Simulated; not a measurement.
Method: DFT PBE, scalar-relativistic, plane waves, PAW. All cells share a 420 eV cutoff and Γ-centred k meshes spaced at most about 0.3 Å⁻¹ (about 0.25 or finer for metals, 2π included). No spin polarisation in the final relaxations.

These are static total energies at zero pressure.

Two forms of YTi₂F were relaxed alike.

1.

```
CELL_PARAMETERS angstrom
3.14651 0.00000 0.00000
-1.57325 2.72496 0.00000
0.00000 0.00000 9.33030
ATOMIC_POSITIONS crystal
Y 0.00000 0.00000 0.00000
Ti 0.66667 0.33333 0.71136
Ti 0.66667 0.33333 0.28864
F 0.66667 0.33333 0.50000
```

2.

```
CELL_PARAMETERS angstrom
3.10610 0.00000 0.00000
0.00000 1.56770 15.91221
0.00000 -1.56770 15.91221
ATOMIC_POSITIONS crystal
Y 0.00000 0.16172 0.16172
Y 0.50000 0.90477 0.90477
Ti 0.50000 0.58821 0.58821
Ti 0.00000 0.32933 0.32933
Ti 0.00000 0.47644 0.47644
Ti 0.50000 0.73770 0.73770
F 0.00000 0.54011 0.54011
F 0.50000 0.28320 0.28320
```

Question: Which is lower in energy, and by how much?

Answer: Cell 2 is lower, by 42 meV/atom. Cell 1 has space group P-6m2 (No. 187), 20.0 Å³/atom and no gap on its mesh; cell 2 has space group Amm2 (No. 38), 19.4 Å³/atom and no gap. Counting Ti or Y atoms around F (for each partner element, those within 1.25 times its shortest distance or 1.15 times the sum of covalent radii, where it is the nearest in units of that sum or under 1.3; a slash parts the counts of unlike sites), cell 1 has F 2 and cell 2 has F 3/4. The denser one is the lower, and pressure would at first widen the difference. In cell 1, Y has 6 Y at 3.15 Å and 6 Ti at 3.25 Å; Ti has 1 F at 1.97 Å, 6 Ti at 3.15 Å and 3 Y at 3.25 Å; around F lie 2 Ti at 1.97 Å. In cell 2, Y on its first site is surrounded by 4 Y at 3.11–3.14 Å and 8 Ti at 3.22–3.27 Å; Ti on its first site is surrounded by 2 F at 2.18 Å, 4 Ti at 3.11–3.14 Å and 4 Y at 3.22 Å; F on its first site is surrounded by 1 Ti at 2.03 Å and 2 Ti at 2.18 Å; 5 more sites not described. Both come from invented guesses.

A magnetic state wasn't ruled out in cells without spin, among them Amm2. Cells relaxed within their symmetry can be saddle points.

Run times: of two of the runs behind this (PBE cell relaxation; inputs of 4 to 8 atoms), the shorter took 83 s of wall time and the longer 13 min, on one thread of Intel Xeon 6975P-C (Granite Rapids). Launch command: `dft run input.yaml --threads 1 --pin off --max-ram 2560MiB --backend cpu --events-out ev --progress --plain --runs-dir out`. The hosts were shared, so the times are rough. The program was a development build.
